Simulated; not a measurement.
The guess for Ta2Ge5Mo was made by a generator: random cell by space group and Wyckoff sites (Fmmm, No. 69). Lengths were set from tabulated atomic sizes, so they are only a guess.

```cif
data_structure
_symmetry_space_group_name_H-M 'P 1'
_symmetry_Int_Tables_number 1
_cell_length_a 7.1646
_cell_length_b 6.8233
_cell_length_c 5.1592
_cell_angle_alpha 71.926
_cell_angle_beta 64.873
_cell_angle_gamma 43.201
_cell_volume 156.32
loop_
_atom_site_label
_atom_site_type_symbol
_atom_site_fract_x
_atom_site_fract_y
_atom_site_fract_z
_atom_site_occupancy
Ta1 Ta 0.80638 0.80638 0.19362 1
Ta2 Ta 0.19362 0.19362 0.80638 1
Ge1 Ge 0.15936 0.54802 0.45198 1
Ge2 Ge 0.45198 0.84064 0.15936 1
Ge3 Ge 0.84064 0.45198 0.54802 1
Ge4 Ge 0.54802 0.15936 0.84064 1
Ge5 Ge 0.00000 0.00000 0.00000 1
Mo1 Mo 0.50000 0.50000 0.50000 1
```

All numbers below come from an electronic-structure code, DFT PBE, scalar-relativistic, plane waves, PAW. Cutoff 420 eV, Gaussian smearing, Γ-centred meshes. Cell and atoms relax first on a coarse mesh, the cell is then made exact in the group found at 0.06 to 0.08 Å, and last on a converged mesh; the steps can't lower the symmetry of their start. A test start found moments, so the last steps have collinear spin.

A guess keeps its type if space group and coordination stay and the shape of the cell changes little (axis ratios within about 15 %, angles within 6°); the volume may change.

Question: Does it keep its structure type, or change into something else?

Answer: It doesn't keep its type. The symmetry stays Fmmm (No. 69). The volume per atom shrinks by 5.0 %, from 19.5 to 18.6 Å³. The shortest distance goes from 2.31 Å (Ta–Ge) to 2.44 Å (Ge–Mo). Counting neighbours within 15 % of an atom's shortest distance, the start has Ge 2/4, Mo 4, Ta 5 and the end Ge 4/9, Mo 6, Ta 9. In detail, at the end Ta has 1 Ge at 2.54 Å, 8 Ge at 2.73–2.88 Å, 2 Ta at 3.14 Å and 2 Mo at 3.53 Å; around Ge on a site of symmetry m lie 1 Mo at 2.66 Å, 4 Ta at 2.73–2.88 Å and 4 Ge at 2.80–2.96 Å; Mo has 2 Ge at 2.44 Å, 4 Ge at 2.66 Å and 4 Ta at 3.53 Å; 1 more site not described.

```xyz
8
Lattice="0.0000 4.3107 7.0444 2.4442 0.0000 7.0444 2.4442 4.3107 0.0000" Properties=species:S:1:pos:R:3 pbc="T T T"
Ta    2.4442    4.3107   11.5485
Ta    2.4442    4.3107    2.5403
Ge    2.4442    2.8332    4.8351
Ge    2.4442    2.8332    9.2536
Ge    2.4442    5.7883    9.2536
Ge    2.4442    5.7883    4.8351
Ge    0.0000    0.0000    0.0000
Mo    2.4442    4.3107    7.0444
```

The zero of energy is the elements' standard structures at the same level; no fitted shifts are applied.

Question: At what energy does it end?

Answer: +0.16 eV/atom. A positive value: parting into the elements would lower its energy.

The last run used collinear spin, an 8×8×8 mesh for its 8-atom cell and Gaussian smearing of 0.10 eV. Spin–orbit coupling, which can matter for Ta, is left out. Another magnetic order may lie lower. Symmetry constrained the relaxation, so the result can be a saddle point.

In counts of neighbours, a slash parts the counts of unlike sites.

Wall times with 8 atoms in the input, where recorded: PBE single point, 22 s; PBE cell relaxation (2 runs), 85 s to 11 min each. They ran on one thread of Intel Xeon 6975P-C (Granite Rapids). Launch command: `dft run input.yaml --threads 1 --pin off --max-ram 2560MiB --backend cpu --events-out ev --progress --plain --runs-dir out`. This isn't a like-for-like benchmark. The hosts were shared, and the program was a development build.
